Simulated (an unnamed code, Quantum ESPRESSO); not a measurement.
# Mode couplings of CdAg in the L10 ordering in a second program, part 3 of 5

Each step names its level of theory.

So far, highest frequency, solved or plainly interpolated (cm⁻¹): step 4 (second program, linear response: Gaussian smearing of 0.2 eV) 150. The relaxed cell has a = 3.162, c = 3.888 Å (conventional setting).

The structure was built from a prototype and need not be the compound's stable phase.

### 5. Electron–phonon run: Gaussian smearing of 0.2 eV

The cheapest meshes give a first estimate and the cost of a run.

This step: DFT PBE, scalar-relativistic, plane waves, PAW (unnamed code).

File input.yaml:

```yaml
crystal:
  lattice:
    - [3.1617800496, 0.0, 0.0]
    - [0.0, 3.1617800496, 0.0]
    - [0.0, 0.0, 3.8875370369]
  atoms:
    - { symbol: Ag, position: [0.0, 0.0, 0.0] }
    - { symbol: Cd, position: [0.5, 0.5, 0.5] }
kpoints:
  mp_grid: { grid: [6, 6, 4] }
hamiltonian:
  xc: pbe
scf:
  occupations: { method: gaussian, width: 0.2 }
output:
  eigenvalues: true
phonons:
  method: dfpt
  qmesh: [2, 2, 2]
  temperatures: { t_max: 1000, t_step: 50 }
  qpath:
    path:
      - [[0.0, 0.0, 0.0], [0.0, 0.5, 0.0], [0.5, 0.5, 0.0], [0.0, 0.0, 0.0], [0.0, 0.0, 0.5], [0.0, 0.5, 0.5], [0.5, 0.5, 0.5], [0.0, 0.0, 0.5]]
      - [[0.0, 0.5, 0.0], [0.0, 0.5, 0.5]]
      - [[0.5, 0.5, 0.0], [0.5, 0.5, 0.5]]
    npoints: 10
  electrical_resistivity:
    mesh: [8, 8, 8]
    temperatures: [20.0, 50.0, 77.0, 100.0, 150.0, 200.0, 300.0, 400.0, 600.0, 800.0]
  electron_occupations: "off"
```

Launch:

```
> dft run input.yaml --threads 4 --pin off --max-ram 8192MiB --backend cpu --events-out ev --progress --plain --runs-dir out
```

Numbers of over 12 decimals in the logs are rounded to 6 here.

The program printed:

```text
[...]
Crystal: 2 atoms, lattice volume = 38.863 Å³
Basis set: ecut = 420 eV, 781 PW (Γ), exchange–correlation on 48×48×54 points (8 copies of the dense FFT grid, shifted against one another)
Bands: 24, of which v1, the nominal top of the filled ones, is band 20 counted from 1 (19 counted from 0)
Symmetry: 16 space group operations
k-points: 30 of 144
[...]
SCF iter   1: F=—  HF=-15845.137176 eV  |F-HF|=—  |Δ(HF+E_count)|=         —  Δρ=1.25e-3  dr2=7.90e-4  ethr=1.77e-3  ⟨swp⟩=4.7  Hψ=2633  notcnv=0
[...]
SCF iter   8: F=-15845.137693 eV  HF=-15845.137693 eV  |F-HF|=5.46e-12  |Δ(HF+E_count)|=  6.18e-11  Δρ=1.27e-7  dr2=2.79e-12  ethr=1.00e-12  ⟨swp⟩=4.6  Hψ=3217  notcnv=0
SCF 1 converged in 8 iterations: F = -15845.137693 eV  dr2 = 2.79e-12
[...]
phonons: the bands overlap, so this run is a metal and interpolates without the dipole-dipole term. If the crystal is really an insulator or semiconductor, its LO-TO splitting is missing
NSCF: frozen V_eff on 30 k-points
[...]
DFPT response loops at q = (0, 0, 0) (fractional): preconditioner auto → Kerker (q_TF=auto, 2.730 Å⁻¹) (partly filled bands, converged f_vac=0.000); β = 1.00, the filter's whole step (`scf.mixing.beta` (0.50) is not read by the response loops under this deck's `scf.mixing.preconditioner`; to damp them name `kerker` or `kerker_dos`, under which they read `scf.mixing.beta`, and type it under 1.00, their step now; both keys bind the ground state too); Broyden in place of MSR1
[...]
SCF iter   1: F=—  HF=-15845.137176 eV  |F-HF|=—  |Δ(HF+E_count)|=         —  Δρ=1.25e-3  dr2=7.90e-4  ethr=1.77e-3  ⟨swp⟩=4.7  Hψ=2633  notcnv=0
[...]
SCF iter   8: F=-15845.137693 eV  HF=-15845.137693 eV  |F-HF|=3.64e-12  |Δ(HF+E_count)|=  6.18e-11  Δρ=1.27e-7  dr2=2.76e-12  ethr=1.00e-12  ⟨swp⟩=1.6  Hψ=1870  notcnv=0
SCF 2 converged in 8 iterations: F = -15845.137693 eV  dr2 = 2.76e-12
[...]
SCF converged after 8 iterations
Free energy (F): -15845.137693 eV
[...]
Internal energy: -15845.131428 eV  (E = F + TS)
E sigma→0 (E₀):  -15845.134561 eV
Entropy (-TS):   -0.006264 eV (-3.132 meV/atom)
Fermi energy:    15.789266 eV
[...]
--- Band table (eV; the first three rows and the last of 30) ---
  k-point 0: bands = [... 16 lower, 11.5696, 11.5696, 11.7365, 17.5229, 21.7661, 22.6373, 22.6373, 27.8654]
  k-point 1: bands = [... 16 lower, 11.3928, 11.3928, 11.7088, 14.3592, 23.7623, 23.7623, 26.0800, 27.9157]
  k-point 2: bands = [... 16 lower, 11.2244, 11.2244, 11.6809, 11.9152, 26.3129, 26.3129, 27.1118, 27.1118]
  k-point 29: bands = [... 16 lower, 11.6126, 12.1322, 18.2982, 19.3873, 19.3873, 19.7114, 19.7114, 20.3339]
--- Phonons (Γ-DFPT): 4 representative perturbations + reference (Σ response iterations 20) ---
  ASR residual: 1.863e-5 → 0.000e0 eV/Å²; symmetrization residual: 3.504e-7 eV/Å²
  ASR residual per site (eV/Å²): 1.81e-5 1.86e-5
  Γ frequencies (cm⁻¹): 0.00 0.00 0.00 101.93 101.93 136.02
--- Phonons (arbitrary-q DFPT): 6 irreducible q on the 2×2×2 mesh ---
  q = [0.0000, 0.0000, 0.0000] (star 1, of the zone-centre solve; hermiticity 1.87e-7, symmetrization 1.94e-12): -0.00 -0.00 0.00 101.93 101.93 136.02
  q = [0.0000, 0.0000, -0.5000] (star 1, 4 solved perturbations in 156 linear systems a pass and spin channel, the states on 48 of 144 k-point pairs; hermiticity 1.41e-13, symmetrization 2.19e-12): 71.96 71.96 72.42 72.42 108.35 122.17
  q = [0.0000, -0.5000, 0.0000] (star 2, 6 solved perturbations on 48 of 144 k-point pairs; hermiticity 7.97e-13, symmetrization 3.59e-13): 71.37 72.20 87.72 88.63 99.55 122.57
[...]
sum rule: each row above includes the acoustic sum rule's correction from the zone centre's row sums; it moved no ω² by more than (0.21 cm⁻¹)²
  mesh force constants: q→R imaginary residual 3.09e-17; ASR residual 1.863e-5 → 0.000e0 eV/Å²; symmetrization residual 8.882e-16 eV/Å²
  interpolated dispersion: 93 rows × 6 modes
  density of states and harmonic sums: on the 20×20×16 q-mesh, interpolated from the force constants of a 2×2×2 supercell (no non-analytic term)
  largest difference from the sums on the solved wave vectors: F 9.26e-2 eV, S 1.25e-4 and C_V 3.23e-5 eV/K
  zero-point energy: 0.032722 eV/cell   skipped modes (ω ≤ 0): 3   left out of the sums: 7.81e-5 of the cell's modes: C_V's classical limit lies that fraction below 3 k_B per atom; for a crystal, a wire or a layer, F and S can be off by more, and a phonons.interpolated_qmesh denser along its periods is the remedy for the sampling
--- Electrical resistivity: potentials and phonons of a 2×2×2 supercell ---
  scattering by harmonic phonons alone, with no dipole-dipole term; scattering by other electrons, impurities, surfaces and spin disorder is left out, and so is spin–orbit coupling
  the resistivity is that of a variational response, whose dependence on the energy is improved iteratively
  at the Fermi level of each mesh (of a tensor a third of its trace):
           mesh   spin    states/(eV spin)  plasma energy (eV)         λ      λ_tr    ħω_log (meV)
          8×8×8                     0.2739              8.3969    0.2794    0.2831           9.214
          4×4×4                     0.2589              7.2070    0.2674    0.3005           9.120
  resistivity on the deck's mesh, µΩ·cm:
     T (K)       trace/3  mesh converged            xx            yy            zz    lowest order   relaxation time
     20.00     4.3703e-2              no     4.2927e-2     4.2927e-2     4.5254e-2       6.8627e-2         4.2145e-2
     50.00     5.0390e-1              no     5.1638e-1     5.1638e-1     4.7895e-1       5.5087e-1         4.7277e-1
     77.00      1.0080e0              no      1.0459e0      1.0459e0     9.3210e-1        1.0466e0         9.7145e-1
    100.00      1.4216e0              no      1.4808e0      1.4808e0      1.3032e0        1.4576e0          1.3844e0
    150.00      2.2810e0              no      2.3831e0      2.3831e0      2.0769e0        2.3210e0          2.2406e0
    200.00      3.1138e0              no      3.2563e0      3.2563e0      2.8289e0        3.1626e0          3.0675e0
    300.00      4.7506e0              no      4.9708e0      4.9708e0      4.3103e0        4.8208e0          4.6897e0
    400.00      6.3741e0              no      6.6702e0      6.6702e0      5.7818e0        6.4669e0          6.2971e0
    600.00      9.6131e0              no      1.0060e1      1.0060e1      8.7202e0        9.7522e0          9.5023e0
    800.00      1.2856e1              no      1.3452e1      1.3452e1      1.1664e1        1.3043e1          1.2711e1
  mean free path at 20 K (of a tensor a third of its trace): 2958 nm by what each carries, 2292 by the Fermi surface alone
[...]
the resistivity times a path that all electrons share, by the Fermi surface of the deck's mesh alone (a third of the trace): 9.989e-16 Ω·m²
  not converged in the mesh (λ; λ_tr; the resistivity at 20 K by 123.22 %; the resistivity at 50 K by 101.84 %; the resistivity at 77 K by 102.27 %; the resistivity at 100 K by 102.72 %; the resistivity at 150 K by 103.11 %; the resistivity at 200 K by 103.21 %; the resistivity at 300 K by 103.15 %; the resistivity at 400 K by 102.87 %; the resistivity at 600 K by 102.08 %; the resistivity at 800 K by 101.42 %): betw [...]
  vibrations of 8 cells: unjudged by the run; compare a larger repeat
  the changes of the potential over all sites missed a rigid shift's by 0.00 % (the site terms' by 0.03 %)
  between the force constants' wavevectors the phonons are obtained by Fourier interpolation alone: phonons.electron_occupations is off
```

It took 57 s on 4 threads of Arm Neoverse V1, shared host; peak memory 0.62 GiB.

This step gave:

```
zero point energy                                                              : 0.03272 eV/cell
share of imaginary modes in the plain interpolation between solved wavevectors : 0
highest frequency, solved or plainly interpolated                              : 147.3 cm⁻¹
Debye temperature (second moment)                                              : 173 K
resistivity at 300 K                                                           : 4.751 μΩ cm, mean of the axes
coupling constant λ                                                            : 0.2794
density of states at the Fermi level                                           : 0.2739 states/eV a spin and cell
log mean phonon energy ħω_log                                                  : 9.214 meV
transport coupling constant λ_tr                                               : 0.2766, 0.2766, 0.2961 (xx, yy, zz)
Drude plasma energy                                                            : 8.092, 8.092, 8.976 eV (xx, yy, zz)
resistivity times mean free path                                               : 10.63, 10.63, 8.714 × 10⁻¹⁶ Ω m² (xx, yy, zz)
second-moment phonon energy ħω₂                                                : 10.69 meV, from the broadened α²F curve
coupling λ by branch                                                           : 0.0611, 0.0544, 0.0527, 0.0415, 0.0374, 0.0324 (branches by rank of frequency)
```

Solved on the 2×2×2 mesh alone; all other wavevectors are interpolated. Phonon branches along the path, in cm⁻¹:

```csv
point,branch 1,branch 2,branch 3,branch 4,branch 5,branch 6
Γ,0,0,0,102,102,136
halfway,39,44,70,94,113,123
X,71,72,88,89,100,123
halfway,63,66,90,92,122,130
M,58,58,92,96,138,138
halfway,45,61,83,101,114,122
Γ,0,0,0,102,102,136
halfway,39,39,69,94,94,134
Z,72,72,72,72,108,122
halfway,56,58,74,77,130,130
R,26,44,76,81,139,147
halfway,48,61,85,94,124,134
A,88,88,89,89,109,109
halfway,48,51,87,96,125,128
Z,72,72,72,72,108,122
jump to X,71,72,88,89,100,123
halfway,53,65,74,77,126,138
R,26,44,76,81,139,147
jump to M,58,58,92,96,138,138
halfway,70,70,90,92,128,128
A,88,88,89,89,109,109
```

The phonon branches as a text plot (rows in cm⁻¹):

```
    144 |                              ****               **
    138 |*          ***      **       ****               * **
    132 | *       **  **   **  **    **   **            * *  *
    126 |  *   ****    **        * **      **    ******* *    *
    120 |   ***          **       * *       **  *   *          *
    114 |   **   *      **         *           * *   ** *       *
    107 |  *    *       *  *      *          *****
    101 |**   **       * * ****  *          ** *       *
     95 |  *  *   *****   *    *           *      *         **
     89 |   ** ********         *           ********   *    *****
     83 |   * *        * **     **     ***** * *   **  *   *
     77 |     *         *           *****      **    ** ****   *
     71 |      ***     **         ***        *        ***     *
     64 |    **  **   *  *          *       *   **   *   *   *
     58 |  *      *****        * *   *     **       *       *
     52 |   **         ** *           *   *      ***     **
     46 |   *            * *    *      *** *      *        *
     40 |                 *           *                   *
     34 | **                   *       *  *
     28 |                  *  *         **                 *
     21 |                  **
     15 |**                 * *
      9 |*                  *
      3 |                    *
         Γ     X     M       Γ    Z     R     A       Z|X  R|M  A
```

Eliashberg function α²F against phonon energy; read off at these points:

```csv
phonon energy (meV),α²F,α²F tr
1.00,0,0
1.50,1.0e-4,1.0e-4
2.00,3.5e-4,1.5e-4
2.50,0.00250,0.00110
3.00,0.00381,0.00191
3.50,0.00673,0.00495
4.00,0.0151,0.0171
4.50,0.0366,0.0457
5.00,0.0525,0.0636
5.50,0.0571,0.0690
6.00,0.0711,0.0909
6.50,0.0814,0.103
7.00,0.105,0.131
7.50,0.125,0.150
7.92,0.130,0.153
8.00,0.127,0.150
8.50,0.0814,0.0962
9.00,0.0919,0.0982
9.50,0.133,0.136
10.00,0.164,0.169
10.06,0.169,0.174
10.50,0.119,0.117
11.00,0.0957,0.0909
11.50,0.110,0.0909
11.77,0.116,0.0978
12.00,0.113,0.0918
12.50,0.102,0.0805
13.00,0.105,0.0800
13.50,0.0872,0.0690
14.00,0.0780,0.0652
14.50,0.0837,0.0687
15.00,0.127,0.0979
15.50,0.185,0.145
15.91,0.229,0.186
16.00,0.229,0.185
16.50,0.152,0.113
17.00,0.0421,0.0323
17.50,0.0211,0.0151
18.00,0.00361,0.00246
```

Resistivity, by row:

```csv
T (K),ρ_xx (μΩ cm),ρ_yy,ρ_zz,"ρ by Ziman's lowest order, mean","ρ by relaxation times, mean",within 2 % of the coarser mesh
20,0.04293,0.04293,0.04525,0.06863,0.04214,no
50,0.5164,0.5164,0.479,0.5509,0.4728,no
77,1.046,1.046,0.9321,1.047,0.9715,no
100,1.481,1.481,1.303,1.458,1.384,no
150,2.383,2.383,2.077,2.321,2.241,no
200,3.256,3.256,2.829,3.163,3.068,no
300,4.971,4.971,4.31,4.821,4.69,no
400,6.67,6.67,5.782,6.467,6.297,no
600,10.06,10.06,8.72,9.752,9.502,no
800,13.45,13.45,11.66,13.04,12.71,no
```

Some points of the scattering mesh along the symmetry lines, up to three branches each (those of largest λ), at most 39 rows; the frequencies are those of the scattering step, which can differ from the solved and plainly interpolated ones; single rows converge slowly. Mode couplings:

```csv
q1,q2,q3,branch,ħω (meV),λ_q,half width (meV)
0,0.5,0,4,10.99,0.0394,0.0041
0,0.5,0,5,12.34,0.0653,0.00856
0,0.5,0,6,15.2,0.109,0.0217
0.5,0.5,0,1,7.19,0.026,0.00115
0.5,0.5,0,2,7.19,0.026,0.00115
0.5,0.5,0,5,17.12,0.0253,0.00638
0,0,0.125,1,2.47,0.0349,1.84e-4
0,0,0.125,2,2.47,0.0349,1.84e-4
0,0,0.125,3,4.48,0.267,0.0046
0,0.125,0.5,2,8.44,0.0813,0.00499
0,0.125,0.5,4,9.1,0.0354,0.00252
0,0.125,0.5,6,15.4,0.0437,0.00892
0.125,0.5,0.5,1,4.07,0.215,0.00306
0.125,0.5,0.5,2,6.03,0.142,0.00444
0.125,0.5,0.5,4,10.2,0.0537,0.00481
0.375,0.375,0.5,1,7.37,0.0738,0.00345
0.375,0.375,0.5,2,8.54,0.0849,0.00533
0.375,0.375,0.5,3,11.11,0.0607,0.00645
0,0.5,0.125,2,9.09,0.0582,0.00413
0,0.5,0.125,4,9.9,0.0715,0.00604
0,0.5,0.125,6,15.91,0.0603,0.0131
0.5,0.5,0,1,7.19,0.026,0.00115
0.5,0.5,0,2,7.19,0.026,0.00115
0.5,0.5,0,5,17.12,0.0253,0.00638
0.5,0.5,0.5,1,10.89,0.0598,0.00611
0.5,0.5,0.5,2,10.92,0.0646,0.00663
0.5,0.5,0.5,3,11.04,0.0536,0.00562
```

Largest shares of lambda; single rows converge slowly. Strongest modes:

```csv
q1,q2,q3,star,branch,ħω (meV),λ_q,half width (meV)
0.125,0.375,0.375,16,1,4.894,0.1142,0.002354
0.125,0.25,0.375,16,1,5.161,0.07787,0.001785
0.125,0.25,0.25,16,2,7.024,0.07527,0.003196
0.125,0.25,0.375,16,2,8.028,0.07158,0.00397
0.125,0.25,0.25,16,3,9.597,0.06914,0.00548
0.25,0.375,0.375,16,1,6.199,0.06874,0.002273
0.25,0.375,0.375,16,2,7.334,0.0651,0.003013
0.25,0.375,0.375,16,3,9.919,0.06369,0.005393
```

300 K. Cumulative share of the conductivity against mean free path:

```csv
mean free path (nm),along x,along z
8.91,0.00251,0.0127
10,0.00427,0.0139
11.2,0.0132,0.0155
12.6,0.0179,0.0227
14.1,0.0353,0.0316
15.8,0.0930,0.120
17.8,0.135,0.216
19.9,0.172,0.325
22.4,0.455,0.614
25.1,0.745,0.858
```

Resistivity by mesh:

```csv
mesh,T (K),mean rho (μΩ cm)
8x8x8,20,0.0437
8x8x8,300,4.751
8x8x8,800,12.86
4x4x4,20,0.08066
4x4x4,300,8.095
4x4x4,800,21.76
```

No LO-TO term; unit eigenvectors of the mass-weighted matrix. The modes at Γ (shares of kinetic energy by element, %):

```csv
mode,frequency (cm⁻¹),symmetry,Ag %,Cd %
1,0.0,unnamed,49,51
2,0.0,unnamed,49,51
3,0.0,unnamed,49,51
4,101.9,Eu,51,49
5,101.9,Eu,51,49
6,136.0,A2u,51,49
```

Displacements in mode 4 (101.9 cm⁻¹), the largest set to 1:
```
Ag1  0.00  1.00  0.00
Cd2  0.00 -0.96  0.00
```

Displacements in mode 6 (136.0 cm⁻¹), the largest set to 1:
```
Ag1  0.00  0.00  1.00
Cd2  0.00  0.00 -0.96
```

Harmonic. Thermo, by row:

```csv
T (K),F_vib (meV/atom),S (J/mol-atom/K),C_V (J/mol-atom/K)
0,16.36,0,0
50,14.66,9.644,15.08
100,6.1,22.65,21.62
150,-8.14,31.81,23.37
200,-26.47,38.64,24.03
250,-47.94,44.04,24.35
300,-71.95,48.5,24.53
350,-98.09,52.29,24.64
400,-126.1,55.58,24.71
450,-155.6,58.49,24.76
500,-186.6,61.11,24.79
550,-218.9,63.47,24.82
600,-252.4,65.63,24.84
650,-286.9,67.62,24.85
700,-322.4,69.46,24.86
750,-358.9,71.18,24.88
800,-396.2,72.78,24.88
850,-434.3,74.29,24.89
900,-473.2,75.71,24.89
950,-512.8,77.06,24.9
1000,-553,78.34,24.9
```

By its own test the run is not converged in the mesh. λ = 0.279 and 4.75 μΩ cm at 300 K. The run's own test puts 103 % between its two finest meshes on the component of the resistivity at 300 K that moves most, so it is not converged.

(Continued in part 4 of 5.)

[Logs are printed without paths, hosts, clocks, repeated set-up lines and the standing remarks that a program may print on its own settings, such as how far it seeks lower states.]

[Hosts, paths, dates, database ids (printed as entryN), source tags and the programs' standing remarks are cut or masked in the printed files.]

[This study's Quantum ESPRESSO runs used version 7.5.]
